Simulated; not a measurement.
## O started in the widest void in rocksalt YN, 65 atoms, charge +1

Computed with DFT, PBEsol, PAW, plane waves.

Command:

```sh
dft run in.yaml --threads 8 --pin off --max-ram 118750MiB --runs-dir r --events-out ev --progress --plain --backend cuda --devices 0, --max-vram 170GiB
```

The input less its lattice and atoms (starting moments on atoms near the defect: 1 μB in all):

```yaml
crystal:
  symmetry: { detect: false }
kpoints:
  mp_grid: { grid: [1, 1, 1], shift: [0.25, 0.25, 0.25] }
hamiltonian:
  xc: pbesol
total_charge: 1
magnetization:
  spin_polarized: true
scf:
  occupations: { method: fermi_dirac, width: 0.01 }
relax:
  f_tol: 0.03
  max_steps: 80
  escape_saddle: false
  adjacent_minimum: "off"
output:
  forces: true
  eigenvalues: true
  populations: true
  charged_corrections: { epsilon: 20 }
```

Start:

```
N Y O
1.0
     9.71290    0.00000    0.00000
     0.00000    9.71290    0.00000
     0.00000    0.00000    9.71290
N Y O
32 32 1
Direct
  0.24942 0.99951 0.99847
  0.25116 0.99936 0.50164
  0.24515 0.49957 0.00359
  0.25265 0.50106 0.49874
  0.74951 0.00386 0.99936
  0.75235 0.99916 0.49907
  0.74960 0.50408 0.99844
  0.75313 0.49654 0.49908
  0.99893 0.24670 0.99913
  0.99909 0.24812 0.50299
  0.00005 0.74987 0.99981
  0.99787 0.74919 0.50037
  0.50229 0.25209 0.99940
  0.49950 0.24994 0.49923
  0.49622 0.74676 0.00152
  0.49987 0.75357 0.49868
  0.99855 0.99981 0.25038
  0.99957 0.00049 0.75090
  0.00027 0.50377 0.25036
  0.00090 0.49648 0.74977
  0.50091 0.00075 0.24879
  0.50110 0.00058 0.75116
  0.49844 0.49855 0.24988
  0.50117 0.49855 0.75029
  0.25419 0.24754 0.24968
  0.25325 0.25333 0.74812
  0.24838 0.75186 0.25052
  0.25108 0.75089 0.74786
  0.75321 0.25055 0.25194
  0.75064 0.25489 0.75044
  0.75109 0.74706 0.25077
  0.75015 0.75595 0.74884
  0.00429 0.00048 0.00099
  0.00020 0.99793 0.49656
  0.00296 0.49838 0.00371
  0.99871 0.50459 0.50169
  0.49590 0.00003 0.99816
  0.50345 0.00376 0.49800
  0.49795 0.50130 0.00039
  0.49940 0.49792 0.50002
  0.24724 0.25074 0.99815
  0.25182 0.24771 0.49978
  0.25175 0.74645 0.00019
  0.25010 0.75096 0.49825
  0.74916 0.25388 0.99747
  0.75102 0.24872 0.49842
  0.74922 0.74831 0.00098
  0.74793 0.75058 0.49858
  0.24979 0.99681 0.25233
  0.24819 0.99813 0.74855
  0.25202 0.49758 0.25072
  0.24847 0.49914 0.75220
  0.74837 0.00546 0.25412
  0.74897 0.99921 0.75196
  0.75116 0.49900 0.25399
  0.74850 0.50187 0.74934
  0.00360 0.24800 0.24875
  0.00174 0.25156 0.75113
  0.99911 0.74947 0.25286
  0.99830 0.74935 0.74701
  0.49909 0.24952 0.24433
  0.50113 0.25342 0.75260
  0.49929 0.74681 0.24797
  0.49841 0.75074 0.74979
  0.37649 0.37710 0.37753
```

Steps:

| step | energy less the first (eV) | largest force component (eV/Å) |
| --- | --- | --- |
| start | 0.000 | 1.736 |
| 1 | -0.829 | 1.891 |
| 2 | -1.847 | 0.571 |
| 3 | -2.005 | 0.659 |
| 4 | -2.293 | 1.528 |
| 5 | -2.872 | 1.659 |
| 6 | -3.200 | 0.487 |
| 7 | -3.306 | 0.288 |
| 8 | -3.354 | 0.102 |
| 9 | -3.358 | 0.072 |
| 10 | -3.360 | 0.021 |

A structure on the way, about -1.85 eV from the start:

```xyz
65
Lattice="9.7129 0.0000 0.0000 0.0000 9.7129 0.0000 0.0000 0.0000 9.7129" Properties=species:S:1:pos:R:3 pbc="T T T"
N     2.4328    9.7070    9.7033
N     2.4279    0.0163    4.8555
N     2.4259    4.8597    0.0088
N     2.2100    5.0696    5.0530
N     7.2921    9.7071    9.7036
N     7.3058    9.6959    4.8543
N     7.3002    4.8546    9.6997
N     7.2665    4.8550    4.8575
N     9.7051    2.4241    9.7091
N     0.0176    2.4185    4.8590
N     9.7100    7.2952    9.7085
N     9.6944    7.3039    4.8600
N     4.8689    2.4209    0.0007
N     4.9937    2.2936    4.9274
N     4.8645    7.2958    9.7044
N     4.8652    7.2636    4.8561
N     9.7126    9.7087    2.4232
N     0.0032    0.0053    7.2918
N     0.0097    4.8588    2.4193
N     9.6899    4.8597    7.3046
N     4.8712    0.0043    2.4237
N     4.8696    9.7046    7.2919
N     4.9732    4.9195    2.3042
N     4.8648    4.8589    7.2672
N     2.3537    2.3130    2.2960
N     2.4364    2.4289    7.2650
N     2.4307    7.2716    2.4232
N     2.4313    7.3149    7.3070
N     7.2840    2.4241    2.4200
N     7.3082    2.4229    7.2934
N     7.3054    7.3006    2.4242
N     7.2944    7.2929    7.2898
Y     0.0038    9.7111    9.7102
Y     9.7055    9.7057    4.8555
Y     9.7050    4.8563    9.7053
Y     9.6760    4.8766    4.8737
Y     4.8640    9.7035    9.7018
Y     4.8724    9.6892    4.8571
Y     4.8711    4.8564    9.6871
Y     4.9095    4.8913    4.8912
Y     2.4344    2.4175    9.6767
Y     2.3852    2.3781    4.8890
Y     2.4322    7.2950    9.7031
Y     2.4135    7.3201    4.8709
Y     7.2948    2.4227    9.6989
Y     7.3086    2.4131    4.8585
Y     7.2936    7.2874    9.7100
Y     7.2961    7.2962    4.8558
Y     2.4323    9.6826    2.4157
Y     2.4302    9.7019    7.2897
Y     2.3939    4.8865    2.3742
Y     2.4113    4.8754    7.3171
Y     7.2957    9.7037    2.4225
Y     7.2931    9.7055    7.2905
Y     7.3093    4.8555    2.4159
Y     7.2962    4.8591    7.2937
Y     9.6968    2.4205    2.4153
Y     9.7054    2.4253    7.2850
Y     9.7089    7.2888    2.4233
Y     9.7058    7.2951    7.2955
Y     4.8959    2.3961    2.3977
Y     4.8692    2.4120    7.2903
Y     4.8694    7.2940    2.4130
Y     4.8619    7.2895    7.2865
O     3.5290    3.7384    3.7632
```

End:

```xyz
65
Lattice="9.7129 0.0000 0.0000 0.0000 9.7129 0.0000 0.0000 0.0000 9.7129" Properties=species:S:1:pos:R:3 pbc="T T T"
N     2.4367    9.6873    9.6860
N     2.4417    9.6873    4.8402
N     2.4426    4.8415    9.6863
N     2.2796    4.9972    4.9998
N     7.2951    9.7033    9.7019
N     7.3102    9.6949    4.8458
N     7.3104    4.8474    9.6935
N     7.3145    4.8436    4.8422
N     0.0059    2.4183    9.6905
N     0.0238    2.4117    4.8398
N     0.0086    7.2781    9.7055
N     0.0069    7.2843    4.8530
N     4.8691    2.4132    9.7006
N     4.9353    2.3396    4.8672
N     4.8660    7.2794    9.6948
N     4.8763    7.2718    4.8454
N     0.0060    9.6916    2.4165
N     0.0087    9.7072    7.2764
N     0.0232    4.8413    2.4100
N     0.0071    4.8547    7.2825
N     4.8691    9.7014    2.4119
N     4.8662    9.6962    7.2780
N     4.9367    4.8679    2.3379
N     4.8767    4.8468    7.2709
N     2.3984    2.3303    2.3303
N     2.4418    2.4177    7.2530
N     2.4417    7.2544    2.4169
N     2.4294    7.2857    7.2839
N     7.2878    2.4135    2.4125
N     7.3044    2.4189    7.2768
N     7.3043    7.2779    2.4174
N     7.2926    7.2783    7.2767
Y     0.0013    9.7056    9.7039
Y     9.6952    9.6950    4.8506
Y     9.6945    4.8521    9.6932
Y     9.6462    4.8531    4.8517
Y     4.8745    0.0012    0.0001
Y     4.8849    9.7077    4.8492
Y     4.8847    4.8501    9.7061
Y     5.0029    4.9141    4.9150
Y     2.4380    2.4058    9.7104
Y     2.3872    2.2948    4.8885
Y     2.4392    7.3051    9.6943
Y     2.4359    7.3464    4.8547
Y     7.2884    2.4169    9.7103
Y     7.2882    2.4072    4.8500
Y     7.2957    7.2869    9.7072
Y     7.3079    7.3075    4.8515
Y     2.4377    9.7116    2.4036
Y     2.4391    9.6966    7.3030
Y     2.3836    4.8912    2.2912
Y     2.4359    4.8566    7.3461
Y     7.2883    9.7119    2.4155
Y     7.2959    9.7087    7.2853
Y     7.2892    4.8518    2.4058
Y     7.3078    4.8528    7.3062
Y     0.0046    2.4081    2.4065
Y     9.7089    2.4173    7.2892
Y     9.7086    7.2909    2.4162
Y     0.0062    7.2829    7.2812
Y     4.8551    2.4372    2.4362
Y     4.8781    2.4106    7.2780
Y     4.8775    7.2791    2.4098
Y     4.8765    7.2980    7.2970
O     3.1243    4.2078    4.2005
```

The calculation finished and met its thresholds.

Time: 21 s of wall time on one NVIDIA GB200 with 8 processor threads, on a host shared with other runs; peak host memory 2 GiB.

Problem. How much energy did the relaxation gain, and which atom moved most?

Solution. 3.36 eV in 10 steps, from a start with small random displacements (neighbours that lie too close to an added atom are first pushed off); atom 65 (O) moved 0.93 Å, the median atom 0.05 Å (drift of the whole cell removed).

The moment started at 1 μB and ended at 1.0 μB; no other spin state is shown. The program warned that the state may not be the lowest. The one k point has no symmetry partners, which can distort the end along one axis.
